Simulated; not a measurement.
All numbers below come from an electronic-structure code, DFT PBE, scalar-relativistic, plane waves, PAW. All cells share a 420 eV cutoff and Γ-centred k meshes spaced at most about 0.3 Å⁻¹ (about 0.25 or finer for metals, 2π included). No spin polarisation.

Each guess is relaxed in cell and atoms at zero pressure, on a coarse mesh first where it starts far from rest and then on a converged one. The steps can't lower the symmetry of the start, but it can rise. Energies are static (0 K, no zero-point motion).

Two unrelaxed guesses for Si3P2:

A.

```xyz
5
Lattice="3.9706 0.0000 0.0000 0.0000 4.8846 0.0000 0.0000 0.0000 5.8884" Properties=species:S:1:pos:R:3 pbc="T T T"
Si    0.0000    0.0000    2.9442
Si    1.9853    0.0000    0.0000
Si    0.0000    0.0000    0.0000
P     1.9853    2.4423    2.9442
P     1.9853    0.0000    2.9442
```

B.

```xyz
5
Lattice="3.9693 0.0000 0.0000 -1.9847 3.4375 0.0000 0.0000 0.0000 6.2283" Properties=species:S:1:pos:R:3 pbc="T T T"
Si    0.0000    0.0000    2.2625
Si    0.0000    0.0000    3.9658
Si    0.0000    0.0000    0.0000
P     1.9847    1.1458    3.1141
P     1.9847    1.1458    0.0000
```

**Question.** Where do they end, and which end is lower?

**Answer.** B ends lower, by 229 meV/atom. A: Pmmm at 22.8 Å³/atom → P4/mmm at 20.7 Å³/atom; B: P-6m2 at 17.0 Å³/atom → P-6m2 at 19.1 Å³/atom. Counting P atoms around Si (those within 1.25 times the shortest such distance or 1.15 times the sum of covalent radii; a plus sign parts nearer from farther groups; the shortest distance is added where it is long for a bond; a slash parts the counts of unlike sites), the end of A has Si 2/4+8 from 3.4 Å and the end of B has Si 3. The end of A holds Si–Si nets (shortest 2.40 Å) and P–P chains (shortest 2.25 Å); the end of B holds Si–Si chains (shortest 2.51 Å). End of A. Conventional cell: a = 4.804 Å, c = 4.491 Å. Si on a site of symmetry mmm is surrounded by 2 P at 2.40 Å and 2 Si at 2.40 Å; Si on a site of symmetry 4/mmm has 4 Si at 2.40 Å; P on its first site has 2 P at 2.25 Å; 1 more site not described. End of B. Conventional cell: a = 3.814 Å, c = 7.567 Å. Si on a site of symmetry 3m is surrounded by 2 Si at 2.51–2.53 Å and 3 P at 2.53 Å; around Si on a site of symmetry -6m2 lie 3 P at 2.20 Å and 2 Si at 2.53 Å; P on its first site is surrounded by 6 Si at 2.53 Å; 1 more site not described.

Ends held by symmetry can be saddle points. Neither end is the lowest form computed: that has space group P-4m2 (No. 115) and lies 234 meV/atom below the better end. Even the lowest of the cells shown lies +0.53 eV/atom against the elements. Some structure types and database cells were kept out of the candidates from the start, so a known form may be missing.
